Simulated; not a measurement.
# Band structure of GeS

```
Ge S
1.0
     4.61543    0.00000    0.00000
    -2.30771    3.99708    0.00000
     0.00000    0.00000    5.58147
Ge S
2 2
Direct
  0.33333 0.66667 0.96699
  0.66667 0.33333 0.46699
  0.33333 0.66667 0.40901
  0.66667 0.33333 0.90901
```

Atoms are numbered in the order listed.

Conventional cell: a = 4.615 Å, b = 4.615 Å, c = 5.581 Å, α = 90.00°, β = 90.00°, γ = 120.00°. Ge (atom 1) is surrounded by 4 S at 2.47 to 2.68 Å. S (atom 3) has 4 Ge at 2.47 to 2.68 Å as nearest neighbours.

The cell was built from the wurtzite type and relaxed in the same program, and has space group P6_3mc; it needn't be a known or the stable phase.

Theory: DFT, PBE, all-electron LAPW, scalar-relativistic.

The runs use a Γ-centred 10×10×6 k mesh, Fermi–Dirac smearing of 0.03 eV, basis error target 1 meV/atom, no spin polarisation.

Points in fractions of the reciprocal vectors of this cell: Γ (0, 0, 0), M (0.5, 0, 0), K (0.333, 0.333, 0), A (0, 0, 0.5), L (0.5, 0, 0.5), H (0.333, 0.333, 0.5). The path joins them by straight lines in the order Γ–M–K–Γ–A–L–H–A–L; legs that retrace an earlier one aren't tabulated. Energies are in eV from the top of the valence band.

(1) Metal or insulator at this level of theory?

(2) Tabulate bands 33 to 39, counted from the lowest band of the run, along the path.

Results:

(1) An insulator or semiconductor: gap 1.01 eV, indirect from H (0.333, 0.333, 0.5) to the line K (0.333, 0.333, 0)–Γ.

(2) 
```json
{"k (1/Å)": "0.00", "point": "Γ", "band 33": "-3.97", "band 34": "-2.55", "band 35": "-2.44", "band 36": "-2.44", "band 37": "1.08", "band 38": "1.08", "band 39": "2.95"}
{"k (1/Å)": "0.20", "point": "", "band 33": "-3.39", "band 34": "-2.75", "band 35": "-2.48", "band 36": "-1.97", "band 37": "1.02", "band 38": "1.33", "band 39": "2.94"}
{"k (1/Å)": "0.39", "point": "", "band 33": "-3.18", "band 34": "-2.65", "band 35": "-2.59", "band 36": "-1.25", "band 37": "1.20", "band 38": "1.98", "band 39": "3.03"}
{"k (1/Å)": "0.59", "point": "", "band 33": "-3.64", "band 34": "-2.72", "band 35": "-2.34", "band 36": "-0.77", "band 37": "1.88", "band 38": "2.69", "band 39": "3.35"}
{"k (1/Å)": "0.79", "point": "M", "band 33": "-3.88", "band 34": "-2.77", "band 35": "-2.29", "band 36": "-0.62", "band 37": "2.41", "band 38": "2.99", "band 39": "3.49"}
{"k (1/Å)": "0.90", "point": "", "band 33": "-3.92", "band 34": "-2.86", "band 35": "-2.07", "band 36": "-0.50", "band 37": "2.31", "band 38": "2.96", "band 39": "3.38"}
{"k (1/Å)": "1.01", "point": "", "band 33": "-4.02", "band 34": "-3.03", "band 35": "-1.53", "band 36": "-0.27", "band 37": "2.19", "band 38": "2.88", "band 39": "3.13"}
{"k (1/Å)": "1.13", "point": "", "band 33": "-4.18", "band 34": "-3.17", "band 35": "-0.93", "band 36": "-0.23", "band 37": "2.27", "band 38": "2.81", "band 39": "2.85"}
{"k (1/Å)": "1.24", "point": "K", "band 33": "-4.39", "band 34": "-3.22", "band 35": "-0.46", "band 36": "-0.46", "band 37": "2.56", "band 38": "2.56", "band 39": "2.77"}
{"k (1/Å)": "1.47", "point": "", "band 33": "-3.87", "band 34": "-3.06", "band 35": "-1.30", "band 36": "-0.38", "band 37": "1.78", "band 38": "2.79", "band 39": "3.00"}
{"k (1/Å)": "1.69", "point": "", "band 33": "-3.29", "band 34": "-2.77", "band 35": "-2.22", "band 36": "-0.99", "band 37": "1.16", "band 38": "2.30", "band 39": "2.96"}
{"k (1/Å)": "1.92", "point": "", "band 33": "-3.25", "band 34": "-2.80", "band 35": "-2.49", "band 36": "-1.85", "band 37": "1.01", "band 38": "1.42", "band 39": "2.93"}
{"k (1/Å)": "2.15", "point": "Γ", "band 33": "-3.97", "band 34": "-2.55", "band 35": "-2.44", "band 36": "-2.44", "band 37": "1.08", "band 38": "1.08", "band 39": "2.95"}
{"k (1/Å)": "2.29", "point": "", "band 33": "-3.92", "band 34": "-2.50", "band 35": "-2.50", "band 36": "-2.20", "band 37": "1.10", "band 38": "1.10", "band 39": "2.82"}
{"k (1/Å)": "2.43", "point": "", "band 33": "-3.76", "band 34": "-2.70", "band 35": "-2.70", "band 36": "-1.52", "band 37": "1.18", "band 38": "1.18", "band 39": "2.48"}
{"k (1/Å)": "2.57", "point": "", "band 33": "-2.98", "band 34": "-2.98", "band 35": "-2.80", "band 36": "-1.19", "band 37": "1.37", "band 38": "1.37", "band 39": "2.06"}
{"k (1/Å)": "2.71", "point": "A", "band 33": "-3.28", "band 34": "-3.28", "band 35": "-1.78", "band 36": "-1.78", "band 37": "1.67", "band 38": "1.67", "band 39": "1.67"}
{"k (1/Å)": "2.91", "point": "", "band 33": "-3.16", "band 34": "-3.16", "band 35": "-1.57", "band 36": "-1.57", "band 37": "1.53", "band 38": "1.53", "band 39": "1.97"}
{"k (1/Å)": "3.10", "point": "", "band 33": "-2.96", "band 34": "-2.96", "band 35": "-1.18", "band 36": "-1.18", "band 37": "1.48", "band 38": "1.48", "band 39": "2.51"}
{"k (1/Å)": "3.30", "point": "", "band 33": "-2.82", "band 34": "-2.82", "band 35": "-0.96", "band 36": "-0.96", "band 37": "1.56", "band 38": "1.56", "band 39": "2.75"}
{"k (1/Å)": "3.50", "point": "L", "band 33": "-2.78", "band 34": "-2.78", "band 35": "-0.91", "band 36": "-0.91", "band 37": "1.51", "band 38": "1.51", "band 39": "3.13"}
{"k (1/Å)": "3.61", "point": "", "band 33": "-2.67", "band 34": "-2.67", "band 35": "-0.79", "band 36": "-0.79", "band 37": "1.50", "band 38": "1.50", "band 39": "2.97"}
{"k (1/Å)": "3.72", "point": "", "band 33": "-2.49", "band 34": "-2.49", "band 35": "-0.48", "band 36": "-0.48", "band 37": "1.46", "band 38": "1.46", "band 39": "2.67"}
{"k (1/Å)": "3.84", "point": "", "band 33": "-2.38", "band 34": "-2.38", "band 35": "-0.14", "band 36": "-0.14", "band 37": "1.45", "band 38": "1.45", "band 39": "2.41"}
{"k (1/Å)": "3.95", "point": "H", "band 33": "-2.34", "band 34": "-2.34", "band 35": "0.00", "band 36": "0.00", "band 37": "1.47", "band 38": "1.47", "band 39": "2.31"}
{"k (1/Å)": "4.18", "point": "", "band 33": "-2.47", "band 34": "-2.47", "band 35": "-0.34", "band 36": "-0.34", "band 37": "1.39", "band 38": "1.39", "band 39": "2.34"}
{"k (1/Å)": "4.40", "point": "", "band 33": "-2.78", "band 34": "-2.78", "band 35": "-0.93", "band 36": "-0.93", "band 37": "1.34", "band 38": "1.34", "band 39": "2.40"}
{"k (1/Å)": "4.63", "point": "", "band 33": "-3.11", "band 34": "-3.11", "band 35": "-1.51", "band 36": "-1.51", "band 37": "1.48", "band 38": "1.48", "band 39": "2.07"}
{"k (1/Å)": "4.86", "point": "A", "band 33": "-3.28", "band 34": "-3.28", "band 35": "-1.78", "band 36": "-1.78", "band 37": "1.67", "band 38": "1.67", "band 39": "1.67"}
```

Cost: the run behind this (4 atoms in its input) needed 2 min of wall time on one thread (processor not recorded). The program was a development build.
